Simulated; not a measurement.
Level of theory: DFT PBE, scalar-relativistic, plane waves, PAW. Cutoff 420 eV, Γ-centred meshes of about 0.25 Å⁻¹ or finer for metals and 0.3 Å⁻¹ for insulators (2π included), Gaussian smearing. No spin polarisation.

A search over trial structures of Si2Bi2Se gave this relaxed cell.

```
CELL_PARAMETERS angstrom
6.07419 -3.66742 0.00000
6.07419 3.66742 0.00000
0.00000 0.00000 7.00914
ATOMIC_POSITIONS crystal
Si 0.69352 0.99273 0.71778
Si 0.00727 0.30648 0.71778
Si 0.30648 0.00727 0.21777
Si 0.99273 0.69352 0.21777
Bi 0.06205 0.64774 0.82986
Bi 0.35226 0.93795 0.82986
Bi 0.93795 0.35226 0.32986
Bi 0.64774 0.06205 0.32986
Se 0.70417 0.29583 0.84233
Se 0.29583 0.70417 0.34234
```

Problem. Does it survive phonon and random-displacement tests?

Solution. As far as tested, yes. The phonons at Γ show no imaginary mode. After random moves of the atoms it relaxes back. Other q points weren't tested. The optical modes at Γ run from 35 to 348 cm⁻¹ without the long-range field that lifts LO modes in polar insulators. Si is surrounded by 1 Se at 2.35 Å and 3 Bi at 2.74–2.76 Å; around Bi lie 3 Si at 2.74–2.76 Å; Se has 2 Si at 2.35 Å.

Spin–orbit coupling, which can matter for Bi, is left out.

Wall-clock times, where recorded: PBE cell relaxation (10 atoms), 3.5 min on one thread; PBE phonon run, 15 min on 3 threads. They ran on AMD EPYC 9R45 (Zen 5). The times give a sense of scale, and aren't a controlled comparison. The hosts were shared with other jobs. The program was a development build.
